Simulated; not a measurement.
Theory: DFT PBE, scalar-relativistic, plane waves, PAW. Settings: cutoff 420 eV, Γ-centred meshes spaced at most about 0.3 Å⁻¹, and about 0.25 Å⁻¹ or finer for metals (2π included), Gaussian smearing. No spin polarisation.

Temperature and zero-point effects are left out.

Question: Order these relaxed structures of CaAlBrCl3 by energy, lowest first, with the energy over the lowest of them.
A.

```
Ca Al Br Cl
1.0
     4.03337    0.00000    0.00000
    -2.01668    3.49300    0.00000
     0.00000    0.00000   13.47786
Ca Al Br Cl
1 1 1 3
Cartesian
  0.0000 0.0000 13.4299
  0.0000 2.3287 6.8676
  2.0167 1.1643 5.3837
  2.0167 1.1643 11.9834
  0.0000 2.3287 1.4021
  0.0000 0.0000 8.1058
```

B.

```
Ca Al Br Cl
1.0
    -2.78928    2.78928    5.22322
     2.78928   -2.78928    5.22322
     2.78928    2.78928   -5.22322
Ca Al Br Cl
1 1 1 3
Direct
  0.00615 0.00615 0.00000
  0.52589 0.52589 0.00000
  0.28219 0.28219 0.00000
  0.02147 0.52146 0.50000
  0.52146 0.02147 0.50000
  0.74786 0.74786 0.00000
```

C.

```
Ca Al Br Cl
1.0
     6.22280   -2.31122    0.00000
     6.22280    2.31122    0.00000
    -1.30022    0.00000    6.31263
Ca Al Br Cl
1 1 1 3
Direct
  0.03477 0.03477 0.88058
  0.35689 0.35689 0.35679
  0.63505 0.63505 0.74994
  0.40966 0.40966 0.03014
  0.17179 0.17179 0.26833
  0.89185 0.89185 0.46422
```

Answer: C (0 meV/atom), A (15 meV/atom), B (101 meV/atom). Forms: C Cm; A P3m1; B I4mm. Counting Br or Cl atoms around Al and Ca (for each partner element, those within 1.25 times its shortest distance or 1.15 times the sum of covalent radii, where it is the nearest in units of that sum or under 1.3; a plus sign parts groups by distance over the sum of covalent radii): C has Ca 6, Al 4; A has Ca 6, Al 6; B has Ca 6, Al 2+4. All come from invented guesses. The lowest form computed isn't among them: it has space group P1 (No. 1), 31.3 Å³/atom and lies 80 meV/atom below the best shown.

For metals, differences of a few meV/atom aren't resolved. No dispersion correction is applied, so the spacing and binding between layers, chains or molecules are poorly described (P3m1), and this can change margins and order among such cells. In Cm, P3m1, I4mm an odd number of electrons in the primitive cell allows no gap without spin; a larger cell or a magnetic state could open one. A magnetic state wasn't ruled out in cells without spin, among them Cm, P3m1, I4mm. Cells relaxed within their symmetry can be saddle points. Some structure types and database cells were kept out of the candidates from the start, so a known form may be missing.
